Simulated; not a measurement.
# LaNi2Si2 (ThCr2Si2 type): how the settings move a single-point run

Question: which choices in the input matter for LaNi2Si2 (ThCr2Si2 type)?

Method: reference: DFT PBE, spin-orbit coupling, plane waves, PAW.

2 further runs of the same task are left out: 1 that didn't finish, 1 set aside as unsound or not needed.

**1. The system as given**

The structure is tetragonal, space group I4/mmm (No. 139). Conventional cell: a = 4.118 Å, b = 4.118 Å, c = 9.696 Å, α = 90.00°, β = 90.00°, γ = 90.00°. Around La (site symmetry 4/mmm) lie 8 Ni at 3.18 Å and 10 Si at 3.18 to 3.56 Å. Ni (site symmetry -4m2) has 4 Si at 2.35 Å as nearest neighbours. Si (site symmetry 4mm) is surrounded by 4 Ni at 2.35 Å and 1 Si at 2.58 Å and 4 La at 3.18 Å.

Coordinates:

```cif
data_structure
_symmetry_space_group_name_H-M 'I4/mmm'
_symmetry_Int_Tables_number 139
_cell_length_a 4.1185
_cell_length_b 4.1185
_cell_length_c 9.6957
_cell_angle_alpha 90.000
_cell_angle_beta 90.000
_cell_angle_gamma 90.000
_cell_volume 164.46
loop_
_atom_site_label
_atom_site_type_symbol
_atom_site_symmetry_multiplicity
_atom_site_Wyckoff_symbol
_atom_site_fract_x
_atom_site_fract_y
_atom_site_fract_z
_atom_site_occupancy
La1 La 2 a 0.00000 0.00000 0.00000 1
Ni1 Ni 4 d 0.00000 0.50000 0.25000 1
Si1 Si 4 e 0.00000 0.00000 0.36699 1
```

**2. Baseline**

Input file input.yaml:

```yaml
crystal:
  lattice:
    - [-2.0592424197, 2.0592424197, 4.8478469894]
    - [2.0592424197, -2.0592424197, 4.8478469894]
    - [2.0592424197, 2.0592424197, -4.8478469894]
  atoms:
    - { symbol: La, position: [0.0, 0.0, 0.0] }
    - { symbol: Ni, position: [0.75, 0.25, 0.5], spin: 0.05, spin_axis: [0.0, 0.0, 1.0] }
    - { symbol: Ni, position: [0.25, 0.75, 0.5], spin: 0.05, spin_axis: [0.0, 0.0, 1.0] }
    - { symbol: Si, position: [0.3669945867, 0.3669945867, 0.0] }
    - { symbol: Si, position: [0.6330054133, 0.6330054133, 0.0] }
basis:
  ecutwfc: 420
  ecutrho_ratio: 4
kpoints:
  mp_grid: { grid: [10, 10, 10] }
  band_path:
    path:
      - [[0.0, 0.0, 0.0], [0.0, 0.0, 0.5], [0.25, 0.25, 0.25], [0.0, 0.5, 0.0], [0.0, 0.0, 0.0], [0.5, 0.5, -0.5], [0.29510837, 0.70489163, -0.29510837]]
      - [[-0.29510837, 0.29510837, 0.29510837], [0.0, 0.0, 0.0]]
      - [[0.0, 0.0, 0.5], [-0.09021674, 0.09021674, 0.5]]
      - [[0.5, 0.5, -0.09021674], [0.5, 0.5, -0.5]]
    npoints: 10
hamiltonian:
  xc: pbe
scf:
  occupations: { method: gaussian, width: 0.05 }
  lower_state_search: "off"
  n_extra_bands: 41
output:
  forces: true
  stress: true
  eigenvalues: true
  populations: true
  hubbard: { sites: [{ species: La, l: f }] }
  dos: { projected: true, de: 0.02, nscf_kmesh: { grid: [15, 15, 15] } }
  bader: false
  write_density: true
  write_potential: true
  elf: true
  volumetric_format: npy
magnetization:
  noncollinear: true
  spin_orbit: true
checkpoint:
  read: start.run
  write: ck
  compress: false
  write_wavefunctions: false
  write_every: 100000
```

On the command line:

```
> dft run input.yaml --threads 4 --pin off --max-ram 8192MiB --backend cpu --events-out ev --progress --plain --runs-dir out
```

**3. Changing settings: ecutrho_ratio 9, lower_state_search left out**

Input file input.yaml:

```yaml
crystal:
  lattice:
    - [-2.0592424197, 2.0592424197, 4.8478469894]
    - [2.0592424197, -2.0592424197, 4.8478469894]
    - [2.0592424197, 2.0592424197, -4.8478469894]
  atoms:
    - { symbol: La, position: [0.0, 0.0, 0.0] }
    - { symbol: Ni, position: [0.75, 0.25, 0.5], spin: 0.8, spin_axis: [0.0, 0.0, 1.0] }
    - { symbol: Ni, position: [0.25, 0.75, 0.5], spin: 0.8, spin_axis: [0.0, 0.0, 1.0] }
    - { symbol: Si, position: [0.3669945867, 0.3669945867, 0.0] }
    - { symbol: Si, position: [0.6330054133, 0.6330054133, 0.0] }
basis:
  ecutwfc: 420
  ecutrho_ratio: 9
kpoints:
  mp_grid: { grid: [10, 10, 10] }
hamiltonian:
  xc: pbe
scf:
  occupations: { method: gaussian, width: 0.05 }
output:
  forces: true
  stress: true
magnetization:
  noncollinear: true
  spin_orbit: true
```

**4. Changed: hubbard.sites [{species: La, l: f, u_eff: 6.0}], hubbard.double_counting fll, occupations.method tetrahedron_uncorrected, width left out, lower_state_search left out**

Input file input.yaml:

```yaml
crystal:
  lattice:
    - [-2.0592424197, 2.0592424197, 4.8478469894]
    - [2.0592424197, -2.0592424197, 4.8478469894]
    - [2.0592424197, 2.0592424197, -4.8478469894]
  atoms:
    - { symbol: La, position: [0.0, 0.0, 0.0] }
    - { symbol: Ni, position: [0.75, 0.25, 0.5], spin: 0.8, spin_axis: [0.0, 0.0, 1.0] }
    - { symbol: Ni, position: [0.25, 0.75, 0.5], spin: 0.8, spin_axis: [0.0, 0.0, 1.0] }
    - { symbol: Si, position: [0.3669945867, 0.3669945867, 0.0] }
    - { symbol: Si, position: [0.6330054133, 0.6330054133, 0.0] }
basis:
  ecutwfc: 420
  ecutrho_ratio: 4
kpoints:
  mp_grid: { grid: [10, 10, 10] }
hamiltonian:
  xc: pbe
  hubbard: { sites: [{ species: La, l: f, u_eff: 6.0 }], double_counting: fll }
scf:
  occupations: { method: tetrahedron_uncorrected }
output:
  forces: true
  stress: true
magnetization:
  noncollinear: true
  spin_orbit: true
```

What does the calculation give? Wanted: for each run, ending; energy change; pressure; gap; force.

The runs gave:

| run | ending | energy change | pressure (GPa) | gap (eV) | force (eV/Å) | cycles | time |
| --- | --- | --- | --- | --- | --- | --- | --- |
| reference | converged | 0 | 0.0 | 0.00 | 0.01 | - | 3.8 min |
| 1: ecutrho_ratio 9, lower_state_search left out | converged | 0.0 meV/atom | 0.0 | 0.00 | 0.01 | 17 | 86 s |
| 2: hubbard.sites [{species: La, l: f, u_eff: 6.0}], hubbard.double_counting fll, occupations.method tetrahedron_uncorrected, width left out, lower_state_search left out | converged | +81.2 meV/atom (σ→0) (U changed: no physical gain or loss) | 1.0 | 0.00 | 0.03 | 19 | 1.9 min |

Times don't compare one to one where runs were asked for different outputs or read a saved state (see the inputs); cycles may leave out searches for a lower state.

Residual by cycle in the longest SCF loop of each run; runs are numbered as in the table. The quantity is the density residual dr2, in eV.

| cycle | reference | run 1 | run 2 |
| --- | --- | --- | --- |
| 1 | 2.7e-9 | 8.26 | 6.24 |
| 3 | 5.6e-10 | 0.295 | 0.256 |
| 4 | - | 0.0556 | 0.00894 |
| 6 | - | 0.0498 | 0.0366 |
| 8 | - | 0.0012 | 0.00182 |
| 9 | - | 1.0e-4 | 1.5e-4 |
| 11 | - | 0.00197 | 0.00235 |
| 12 | - | 0.00315 | 0.00283 |
| 14 | - | 1.5e-5 | 2.2e-5 |
| 16 | - | 6.2e-9 | 1.6e-8 |
| 17 | - | 2.2e-10 | 5.7e-11 |
| 19 | - | - | 1.0e-11 |

What this shows: «ecutrho_ratio 9, lower_state_search left out» leaves the energy as it was. A changed U is a change of model: its shifts are not errors of convergence.

Run times: 4 timed runs behind this (inputs of 5 atoms; 1 unconverged or failed) lasted 86 s to 5.4 min of wall time each, on 4 threads of Intel Xeon Platinum 8259CL (Skylake/Cascade Lake). The hosts were shared, and the program was a development build.
